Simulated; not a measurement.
**Two states of MnF2**

```
Mn F
1.0
     2.48142    4.96284    2.48142
     2.48142    0.00000    2.48142
    -2.48142    0.00000    2.48142
Mn F
2 4
Direct
  0.00000 0.00000 0.00000
  0.50000 0.00000 0.50000
  0.25000 0.25000 0.00000
  0.75000 0.25000 0.50000
  0.25000 0.75000 0.50000
  0.75000 0.75000 0.00000
```

Method: r2SCAN, with U_eff = 1.32 eV on Mn d (all-electron-ortho-atomic projectors); PAW, plane waves to 500 eV, 6×6×6 Γ-centred mesh, methfessel-paxton occupations (width 0.0428 eV), atoms fixed.

State A: Mn1 up, Mn2 up (collinear spin). State B: Mn1 down, Mn2 up (collinear spin).

Q: Compare the two self-consistent states.

A: State B is lower by 4.7 meV an atom at zero smearing.

```tsv
state	free energy (meV/atom)	largest moment in a small sphere (μB)	net moment (μB/cell)	gap on mesh (eV)	pressure (GPa)	largest force (eV/Å)
A	4.7	4.31	10.00	3.23	19.2	0.00
B	0.0	4.30	0.00	4.08	18.8	0.00
```

Origin: a known structure type with other elements, at an estimated volume, so it need not be a known compound. Caveats: atoms or cell far from equilibrium.

Of two timed runs behind this (inputs of 6 atoms), the shorter took 3.7 min of wall time and the longer 4.4 min, on one thread (processor not recorded). The program was a development build.
